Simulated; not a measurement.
Level of theory: DFT PBE, scalar-relativistic, plane waves, PAW. All cells share a 420 eV cutoff and Γ-centred k meshes spaced at most about 0.3 Å⁻¹ (about 0.25 or finer for metals, 2π included). Collinear spin in cells that started with moments and kept them past the coarse steps, no spin elsewhere.

These are static total energies at zero pressure. All come from trial cells, and lower structures may exist.

Question: Order these relaxed structures of MnCoC₆N₆ by energy, lowest first, with the energy over the lowest of them.
1.

```
Mn Co C N
1.0
     0.00000    5.07263    5.07263
     5.07263    0.00000    5.07263
     5.07263    5.07263    0.00000
Mn Co C N
1 1 6 6
Direct
  0.50000 0.50000 0.50000
  0.00000 0.00000 0.00000
  0.81537 0.18463 0.18463
  0.18463 0.81537 0.18463
  0.18463 0.18463 0.81537
  0.18463 0.81537 0.81537
  0.81537 0.18463 0.81537
  0.81537 0.81537 0.18463
  0.70047 0.29953 0.29953
  0.29953 0.70047 0.29953
  0.29953 0.29953 0.70047
  0.29953 0.70047 0.70047
  0.70047 0.29953 0.70047
  0.70047 0.70047 0.29953
```

2.

```
Mn Co C N
1.0
     0.00000    4.99224    4.99224
     4.99224    0.00000    4.99224
     4.99224    4.99224    0.00000
Mn Co C N
1 1 6 6
Direct
  0.00000 0.00000 0.00000
  0.50000 0.50000 0.50000
  0.80410 0.19590 0.19590
  0.19590 0.80410 0.19590
  0.19590 0.19590 0.80410
  0.19590 0.80410 0.80410
  0.80410 0.19590 0.80410
  0.80410 0.80410 0.19590
  0.68741 0.31259 0.31259
  0.31259 0.68741 0.31259
  0.31259 0.31259 0.68741
  0.31259 0.68741 0.68741
  0.68741 0.31259 0.68741
  0.68741 0.68741 0.31259
```

Answer: 1 (0 meV/atom), 2 (77 meV/atom). Forms: 1 Fm-3m, moments up to 3.2 μB; 2 Fm-3m, moments up to 1.5 μB. Even the lowest lies +0.29 eV/atom against the elements.

In such compounds of Co and Mn a zero gap at this level may well be an artefact, since no Hubbard U is applied. The magnetic state reached may not be the lowest. Cells relaxed within their symmetry can be saddle points. Some candidate types were left out of the draw beforehand, so a known form may be missing.

Time and hardware: of two of the runs behind this (PBE cell relaxation; inputs of 14 atoms), the shorter needed 60 s of wall time and the longer 3.8 min, on one thread of Intel Xeon 6975P-C (Granite Rapids) or Intel Xeon Platinum 8259CL (Skylake/Cascade Lake). Launch command: `dft run input.yaml --threads 1 --pin off --max-ram 2560MiB --backend cpu --events-out ev --progress --plain --runs-dir out`. The hosts were shared, so the times are rough. The program was a development build.
